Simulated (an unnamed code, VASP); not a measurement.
H2Se: VASP beside the unnamed code

INCAR

```
SYSTEM = H2Se
ALGO = Normal ; EDIFF = 1E-6
ENCUT = 520 ; GGA = PE
ISIF = 2 ; ISMEAR = -1
LASPH = .True. ; LCHARG = .True.
LELF = .True. ; LREAL = .False.
LVHAR = .True. ; LWAVE = .False.
NBANDS = 11 ; NELM = 60
PREC = Accurate ; SIGMA = 0.0142
```

Contents of KPOINTS:

```
k-points
0
Gamma
  10 10 10
  0 0 0
```

Contents of POSCAR:

```
H2Se
1.0
    0.0000000000      3.0300910000      3.0300910000
    3.0300910000      0.0000000000      3.0300910000
    3.0300910000      3.0300910000      0.0000000000
H Se
2 1
Direct
    0.2500000000      0.2500000000      0.2500000000
    0.7500000000      0.7500000000      0.7500000000
    0.0000000000      0.0000000000      0.0000000000
```

Input for the unnamed code:

```yaml
crystal:
  lattice:
    - [0.0, 3.030091, 3.030091]
    - [3.030091, 0.0, 3.030091]
    - [3.030091, 3.030091, 0.0]
  atoms:
    - { symbol: H, position: [0.25, 0.25, 0.25] }
    - { symbol: H, position: [0.75, 0.75, 0.75] }
    - { symbol: Se, position: [0.0, 0.0, 0.0] }
  symmetry: { tolerance: 0.0003 }
kpoints:
  mp_grid: { grid: [10, 10, 10], shift: [0, 0, 0] }
  band_path:
    path:
      - [0.375, 0.375, 0.75]
      - [0.0, 0.0, 0.0]
      - [0.5, 0.5, 0.5]
      - [0.5, 0.25, 0.75]
      - [0.5, 0.0, 0.5]
    npoints: 13
magnetization:
  spin_polarized: false
scf:
  occupations: { method: fermi_dirac, width: 0.0142 }
  lower_state_search: "off"
  max_iter: 200
hamiltonian:
  pseudopotentials: { kind: paw }
  xc: pbe
basis:
  ecutwfc: 420
  fft_grid_basis: typed
output:
  forces: true
  stress: true
  eigenvalues: true
  bader: true
  populations: true
  elf: true
  write_potential: true
  volumetric_format: npy
  dos:
    e_range: [-12, 8]
    de: 0.05
    projected: { site_lists: { H: [H], Se: [Se] } }
checkpoint:
  read: saved_state
```

Alike in both runs: task single point; functional PBE; k mesh 10 × 10 × 10; occupations fermi-dirac, width 0.0142 eV; no spin polarisation.

```csv
,VASP,unnamed code
version,VASP 6.6.1,unnamed code
potentials or method,"VASP PAW PBE potentials, release 64 (H, Se)",PAW plane waves
plane-wave cutoff (eV),520,420
valence electrons in the cell,8,18
```

```tsv
	VASP	unnamed code	unnamed code less VASP
pressure (GPa)	-12.7	-12.7	+0.04
```

The two sets of potentials don't hold the same shells in valence.
